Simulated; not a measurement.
Method: DFT PBE, scalar-relativistic, plane waves, PAW. Cutoff 420 eV, Γ-centred meshes of about 0.25 Å⁻¹ or finer for metals and 0.3 Å⁻¹ for insulators (2π included), Gaussian smearing. No spin polarisation.

These are static total energies at zero pressure.

Two relaxed structures of Pd₂W₂Se:

A.

```yaml
crystal:
  lattice:
    - [-1.39286, 1.39286, 10.57278]
    - [1.39286, -1.39286, 10.57278]
    - [1.39286, 1.39286, -10.57278]
  atoms:
    - { symbol: Pd, position: [0.39237, 0.39237, 0.00000] }
    - { symbol: Pd, position: [0.60763, 0.60763, 0.00000] }
    - { symbol: W, position: [0.80208, 0.80208, 0.00000] }
    - { symbol: W, position: [0.19792, 0.19792, 0.00000] }
    - { symbol: Se, position: [0.00000, 0.00000, 0.00000] }
```

B.

```yaml
crystal:
  lattice:
    - [5.30703, 0.00000, 0.00000]
    - [0.00000, 5.30703, 0.00000]
    - [0.00000, 0.00000, 5.84688]
  atoms:
    - { symbol: Pd, position: [0.26399, 0.12497, 0.65191] }
    - { symbol: Pd, position: [0.12497, 0.73601, 0.34809] }
    - { symbol: Pd, position: [0.87503, 0.26399, 0.34809] }
    - { symbol: Pd, position: [0.73601, 0.87503, 0.65191] }
    - { symbol: W, position: [0.74793, 0.37695, 0.86258] }
    - { symbol: W, position: [0.25207, 0.62305, 0.86258] }
    - { symbol: W, position: [0.62305, 0.74793, 0.13742] }
    - { symbol: W, position: [0.37695, 0.25207, 0.13742] }
    - { symbol: Se, position: [0.00000, 0.00000, 0.00000] }
    - { symbol: Se, position: [0.50000, 0.50000, 0.50000] }
```

Question: Which would you expect to be lower, and how large is the difference?

Answer: A is lower, by 281 meV/atom. A has space group I4/mmm (No. 139), 16.4 Å³/atom and no gap on its mesh; B has space group P-4 (No. 81), 16.5 Å³/atom and no gap. Counting Pd or W atoms around Se (for each partner element, those within 1.25 times its shortest distance or 1.15 times the sum of covalent radii, where it is the nearest in units of that sum or under 1.3), A and B both have Se 8. Even the lower one lies +0.07 eV/atom against the reference forms of the elements (uncorrected), so neither is stable at this level. Both come from trial cells of a structure search.

Spin–orbit coupling, which can matter for W, is left out. Trial moments fell under 0.15 μB along the way in I4/mmm and P-4; another start might hold them. Cells relaxed within their symmetry can be saddle points.

Wall-clock times with 5 to 10 atoms in the input, where recorded: PBE single point (4 runs), 35 to 79 s each; PBE cell relaxation (2 runs), 4.9 to 5.3 min each. They ran on one thread of Intel Xeon Platinum 8375C (Ice Lake). Launch command: `dft run input.yaml --threads 1 --pin off --max-ram 2560MiB --backend cpu --events-out ev --progress --plain --runs-dir out`. The times give a sense of scale, and aren't a controlled comparison. The hosts were shared with other jobs. The program was a development build.
